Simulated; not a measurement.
Molecular dynamics on a 1×1×1 supercell (4 atoms) of Na3Sb (BiF3 type), relaxed with r2SCAN. Forces come from r2SCAN: constant energy and volume (NVE), velocities drawn at 200 K, steps of 3 fs. Spin polarisation is off, nuclei are classical, and the run is far too short for thermal averages. The structure comes from a prototype and may be hypothetical.

```yaml
crystal:
  lattice:
    - [0.0, 3.7308466642, 3.7308466642]
    - [3.7308466642, 0.0, 3.7308466642]
    - [3.7308466642, 3.7308466642, 0.0]
  atoms:
    - { symbol: Na, position: [0.25, 0.25, 0.25] }
    - { symbol: Na, position: [0.75, 0.75, 0.75] }
    - { symbol: Na, position: [0.5, 0.5, 0.5] }
    - { symbol: Sb, position: [0.0, 0.0, 0.0] }
kpoints:
  mp_grid: { grid: [4, 4, 4] }
hamiltonian:
  xc: r2scan
scf:
  occupations: { method: fermi_dirac, width: 0.02 }
md:
  ensemble: nve
  temperature: 200
  timestep: 3.0
  n_steps: 20
  initial_velocities: maxwell_boltzmann
  seed: 2826
```

Run as `dft run input.yaml --threads 4 --pin off --max-ram 3686MiB --backend cpu --events-out ev --progress --plain --runs-dir out`.

Q: What wall time did it need on 4 threads of Arm Neoverse N1, on a shared host, and what peak of host memory did it reach?

A: About 2.1 min, with a peak of 0.7 GiB.

```
step  t (fs)  T (K)  free energy F from step 0 (meV/atom)  kinetic energy (meV/atom)  largest force (eV/Å)
   0       0    200                                   0.0                       19.4                  0.00
   1       3    199                                   0.1                       19.3                  0.04
   2       6    194                                   0.5                       18.8                  0.09
   3       9    188                                   1.2                       18.2                  0.13
   4      12    178                                   2.1                       17.3                  0.17
   5      15    167                                   3.2                       16.2                  0.21
   6      18    154                                   4.4                       15.0                  0.25
   7      21    140                                   5.8                       13.6                  0.29
   8      24    125                                   7.3                       12.1                  0.32
   9      27    110                                   8.8                       10.6                  0.35
  10      30     94                                  10.3                        9.1                  0.38
  11      33     80                                  11.7                        7.7                  0.40
  12      36     66                                  13.0                        6.4                  0.42
  13      39     55                                  14.1                        5.3                  0.44
  14      42     45                                  15.1                        4.3                  0.45
  15      45     37                                  15.8                        3.6                  0.46
  16      48     32                                  16.3                        3.1                  0.46
  17      51     29                                  16.6                        2.8                  0.47
  18      54     29                                  16.6                        2.8                  0.46
  19      57     31                                  16.4                        3.0                  0.45
  20      60     35                                  16.0                        3.4                  0.44
```

The temperature starts at 200 K, is lowest at step 18 (29 K, 54 fs) and ends at 35 K. The atoms start on their lattice sites with kinetic energy alone, so much of it first passes into potential energy. The conserved energy stays within 0.03 meV an atom. 

Positions (Å) and forces (eV/Å) at step 20:
```
Na   1.823   1.882   1.650     0.066   0.012   0.438
Na   5.638   5.593   5.604    -0.130   0.035  -0.098
Na   3.651   3.740   3.613     0.073  -0.024  -0.013
Sb   0.015  -0.004   0.061    -0.009  -0.023  -0.327
```
